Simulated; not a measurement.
antiNiAs-structured EuO

The computed numbers are results of PBEsol, scalar-relativistic (collinear spin) in a plane-wave PAW code at 420 eV, Γ-centred 10×10×6 mesh, 0.05 eV Gaussian smearing. The datasets are the program's generated set soft_2.

```cif
data_structure
_symmetry_space_group_name_H-M 'P 1'
_symmetry_Int_Tables_number 1
_cell_length_a 3.4563
_cell_length_b 3.4563
_cell_length_c 5.9175
_cell_angle_alpha 90.000
_cell_angle_beta 90.000
_cell_angle_gamma 120.000
_cell_volume 61.22
loop_
_atom_site_label
_atom_site_type_symbol
_atom_site_fract_x
_atom_site_fract_y
_atom_site_fract_z
_atom_site_occupancy
Eu1 Eu 0.33333 0.66667 0.25000 1
Eu2 Eu 0.66667 0.33333 0.75000 1
O1 O 0.00000 0.00000 0.00000 1
O2 O 0.00000 0.00000 0.50000 1
```

The start was a prototype's sites filled with these elements. The Crystallography Open Database lists the compound in space group Fm-3m (rock salt), so this is a trial structure.

The cell is relaxed to zero pressure at this level.

```yaml
Space_group: P6_3/mmc (No. 194)
Volume: 15.31 Å³/atom
Band_gap: zero (metallic)
Density_of_states_at_the_Fermi_level: about 0.3 states/(eV·atom)
f_electrons_orthogonalised_atomic_orbitals: Eu 6.77
Formation_energy_from_the_elements_0_K_uncorrected: -2.90 eV/atom
Bulk_modulus_Birch–Murnaghan: 115 GPa
Pressure_derivative_B0′: 4.4
```

(1) What does PBEsol give for the site spin moments?

Answer:

(1) Eu 6.53; O -0.07 μB.

Hund's first rule gives Eu²⁺ with 7 f electrons 7 unpaired spins, a spin moment of 7 μB; the run has 6.53 μB on Eu (atomic spheres) and 6.77 f electrons on orthogonalised orbitals. The moment is close to the ion's, so in this run the shell is localised and nearly fully polarised.

Formal charges Eu²⁺, O²⁻ leave Eu²⁺ with an open 4f⁷ shell. Exchange should fill one spin channel of a half-filled shell and leave an insulator, so a metal points to the functional or the structure. The run still finds no gap: within 0.1 eV of the Fermi level the projected states are 92 % Eu 4f.

Without a U or exact exchange the f states pile up at the Fermi level, so the metal found here may be the functional's error. For elements this heavy, spin–orbit coupling would shift levels and gaps; it isn't included here. Site moments are of spin, integrated over atomic spheres. No antiparallel order was tried.

Cost: 5 of the runs behind this (inputs of 4 atoms) took 18 to 30 s of wall time each (median 21 s), on 4 threads (processor not recorded). The program was a development build.
